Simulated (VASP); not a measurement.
A run of VASP 6.6.1 is set up as follows.

Contents of INCAR:

```
PREC     = Accurate       # precision mode
ENCUT    = 520            # plane-wave cutoff, eV
EDIFF    = 1E-6           # SCF threshold, eV
ISMEAR   = 0              # smearing method
SIGMA    = 0.1            # smearing width, eV
LREAL    = F              # projectors in reciprocal space
LASPH    = T              # aspherical terms in the spheres
NELM     = 100            # most SCF steps
ALGO     = Normal         # electronic algorithm
ISIF     = 2              # what is computed and relaxed
LWAVE    = F              # write WAVECAR
LCHARG   = F              # write CHGCAR
GGA      = PE             # functional
NBANDS   = 36             # bands
```

KPOINTS

```
regular mesh
0
Gamma
  6 6 2
```

Contents of POSCAR:

```
Sn
1.0
    4.0166735406      0.0000000000      0.0000000000
   -2.0083367703      3.4785413248      0.0000000000
    0.0000000000      0.0000000000     10.9397206186
Sn
4
Direct
    0.0000000000      0.0000000000      0.2500000000
    0.0000000000      0.0000000000      0.7500000000
    0.3333333333      0.6666666667      0.7500000000
    0.6666666667      0.3333333333      0.2500000000
```

Potentials or basis: VASP PAW PBE potentials, release 64 (Sn_d).

Launch:

```sh
$ cat potpaw_PBE.64/Sn_d/POTCAR > POTCAR
$ mpirun -np 1 vasp_std > vasp.out
```

Task: Estimate the pressure.

Result: 33.1 GPa.

Task: What does it give for the band gap on the k mesh?

Result: None (metal or under the smearing width).

Stress tensor (GPa, compression positive):
```
49.74  0.00  0.00
 0.00 49.74  0.00
 0.00  0.00 -0.26
```

Caveat: the pressure on the cell as given is tens of GPa.

The PBE single point behind this (4 atoms in its input) needed 76 s of wall time on one MPI rank of AMD EPYC 7R13 (Zen 3). The host was shared with other jobs, which can slow a run.
